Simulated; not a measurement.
A trial cell of BaCoF2, before relaxation:

```cif
data_structure
_symmetry_space_group_name_H-M 'P6_3/mmc'
_symmetry_Int_Tables_number 194
_cell_length_a 2.6393
_cell_length_b 2.6393
_cell_length_c 14.5719
_cell_angle_alpha 90.000
_cell_angle_beta 90.000
_cell_angle_gamma 120.000
_cell_volume 87.91
loop_
_atom_site_label
_atom_site_type_symbol
_atom_site_symmetry_multiplicity
_atom_site_Wyckoff_symbol
_atom_site_fract_x
_atom_site_fract_y
_atom_site_fract_z
_atom_site_occupancy
Ba1 Ba 2 a 0.00000 0.00000 0.00000 1
Co1 Co 2 d 0.33333 0.66667 0.75000 1
F1 F 4 f 0.33333 0.66667 0.87365 1
```

Method: DFT PBE, scalar-relativistic, plane waves, PAW. Cutoff 420 eV, Gaussian smearing, Γ-centred meshes. Cell and atoms relax first on a coarse mesh and then on a finer one. In between, the cell is made exact in the group found at 0.06 Å. In metals the finer mesh still leaves noise of several meV/atom or more. The steps can't lower the symmetry of their start. Collinear spin, starting moments Co 3.0 (×2) μB.

A guess keeps its type if space group and coordination stay and the shape of the cell changes little (axis ratios within about 15 %, angles within 6°); the volume may change.

Q: Does it keep its structure type, or change into something else?

A: It doesn't keep its type. The symmetry stays P6_3/mmc (No. 194). The volume per atom grows by 103.9 %, from 11.0 to 22.4 Å³. The shortest distance goes from 1.80 Å (Co–F) to 1.86 Å (Co–F). The ratio c/a of the conventional cell changes by a factor of 0.40. Counting neighbours within 15 % of an atom's shortest distance, the start has Ba 12, Co 2, F 1 and the end Ba 6, Co 2, F 1. In detail, at the end Ba has 6 F at 2.70 Å and 6 Co at 3.63 Å; Co has 2 F at 1.86 Å and 6 Ba at 3.63 Å; F is surrounded by 1 Co at 1.86 Å and 3 Ba at 2.70 Å.

```cif
data_structure
_symmetry_space_group_name_H-M 'P6_3/mmc'
_symmetry_Int_Tables_number 194
_cell_length_a 4.5367
_cell_length_b 4.5367
_cell_length_c 10.0549
_cell_angle_alpha 90.000
_cell_angle_beta 90.000
_cell_angle_gamma 120.000
_cell_volume 179.22
loop_
_atom_site_label
_atom_site_type_symbol
_atom_site_symmetry_multiplicity
_atom_site_Wyckoff_symbol
_atom_site_fract_x
_atom_site_fract_y
_atom_site_fract_z
_atom_site_occupancy
Ba1 Ba 2 a 0.00000 0.00000 0.00000 1
Co1 Co 2 d 0.33333 0.66667 0.75000 1
F1 F 4 f 0.33333 0.66667 0.93468 1
```

The last run used collinear spin, a 12×12×4 mesh (in the run's order of axes) for its 8-atom cell and Gaussian smearing of 0.10 eV. In such compounds of Co a zero gap at this level may well be an artefact, since no Hubbard U is applied. Another magnetic order may lie lower. Symmetry constrained the relaxation, so the result can be a saddle point.

Wall times with 8 atoms in the input, where recorded: PBE single point, 20 s; PBE cell relaxation (2 runs), 8.6 to 12 min each. They ran on one thread of Arm Neoverse V2. Launch command: `dft run input.yaml --threads 1 --pin off --max-ram 2560MiB --backend cpu --events-out ev --progress --plain --runs-dir out`. Each time covers all that its run computed. The hosts were shared, so the times are rough. The program was a development build.
